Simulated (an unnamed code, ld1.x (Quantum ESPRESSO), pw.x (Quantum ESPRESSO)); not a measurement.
# sulfur (S): does the PAW potential hold in the solid?

- Element: sulfur (S)
- Generator: ld1.x (Quantum ESPRESSO) 7.5
- Type: PAW
- Functional: PBE
- Relativity: scalar-relativistic
- Frozen core: [Ne]
- Valence charge: 6
- Reference configuration: 3s2 3p4
- Partial waves: 3s (bound): rcut 1.20, rcutus 1.40 bohr; 3s channel at -0.85 Ry: rcut 1.20, rcutus 1.40 bohr; 3p (bound): rcut 1.55, rcutus 1.75 bohr; 3p channel at 3.2 Ry: rcut 1.55, rcutus 1.75 bohr
- Local potential: all-electron potential smoothed inside 1.25 bohr (lloc = -1)
- Core correction: Bessel-smoothed model core, default radius (core density twice the valence density)
- Augmentation charge: PSQ, inside the norm-conserving radii

Atomic tests: cutoffs needed: 21 Ry and 35 Ry (the cutoffs (Ry, on a coarse ladder) from which the occupation-weighted sum of valence levels, in a spherical-Bessel basis at the reference potential, stays within 10 and 1 mRy of its value at 400 Ry); ghost test: no extra level below or beside the all-electron valence levels (s, p, d, f tested) (spherical-Bessel basis up to 400 Ry, 20 bohr box); largest excitation error: -99 meV (all-electron minus pseudo) for 3s2 3p0, out of 7 test configurations.

Crystal test: fcc S in pw.x 7.5, no spin, 14³ k-points, Fermi–Dirac smearing 0.01 Ry, cutoffs 45/360 Ry. The lattice is a test structure that the element need not adopt, and mesh and smearing are coarse.

pw.x input:

```
&control
  calculation='scf', prefix='x', pseudo_dir='./', outdir='./tmp', tstress=.true., disk_io='low'
/
&system
  ibrav=0, nat=1, ntyp=1, ecutwfc=45, ecutrho=360, nbnd=10,
  occupations='smearing', smearing='fd', degauss=0.01
/
&electrons
  conv_thr=1e-09, mixing_beta=0.4, electron_maxstep=70
/
ATOMIC_SPECIES
S 1.0 S.UPF
CELL_PARAMETERS angstrom
  0.00000000 1.99753864 1.99753864
  1.99753864 0.00000000 1.99753864
  1.99753864 1.99753864 0.00000000
ATOMIC_POSITIONS crystal
S 0.0000 0.0000 0.0000
K_POINTS automatic
14 14 14 0 0 0
```

```bash
pw.x < S.scf.in > S.scf.out
```

Question: How does the run end?

Answer: It converges; the pressure is 2.40 GPa against -0.09 GPa from all-electron LAPW. This is a poor potential for the solid. The log shows:

```
Message from routine setup:
     using ibrav=0 with symmetry is DISCOURAGED, use correct ibrav instead
     lattice parameter (alat)  =       5.3384  a.u.
     unit-cell volume          =     107.5752 (a.u.)^3
     number of electrons       =         6.00
     number of Kohn-Sham states=           10
     kinetic-energy cutoff     =      45.0000  Ry
     charge density cutoff     =     360.0000  Ry
     scf convergence threshold =      1.0E-09
     Exchange-correlation= SLA  PW   PBX  PBC
     number of k points=   104  Fermi-Dirac smearing, width (Ry)=  0.0100
     iteration #  1     ecut=    45.00 Ry     beta= 0.40
     total energy              =     -66.19357962 Ry
     estimated scf accuracy    <       0.00076720 Ry
     iteration #  2     ecut=    45.00 Ry     beta= 0.40
     total energy              =     -66.19358204 Ry
     estimated scf accuracy    <       0.00017180 Ry
     iteration #  3     ecut=    45.00 Ry     beta= 0.40
     total energy              =     -66.19360523 Ry
     estimated scf accuracy    <       0.00000337 Ry
     iteration #  4     ecut=    45.00 Ry     beta= 0.40
     total energy              =     -66.19360564 Ry
     estimated scf accuracy    <          8.8E-09 Ry
     iteration #  5     ecut=    45.00 Ry     beta= 0.40
     total energy              =     -66.19360566 Ry
     estimated scf accuracy    <          1.9E-09 Ry
     iteration #  6     ecut=    45.00 Ry     beta= 0.40
     the Fermi energy is     8.9595 ev
!    total energy              =     -66.19360566 Ry
     estimated scf accuracy    <          2.6E-11 Ry
     smearing contrib. (-TS)   =      -0.00396536 Ry
     convergence has been achieved in   6 iterations
          total   stress  (Ry/bohr**3)                   (kbar)     P=       23.96
```

One of the runs behind this took 1.4 s of wall time on one thread of Arm Neoverse V1. The machine was shared with other jobs.
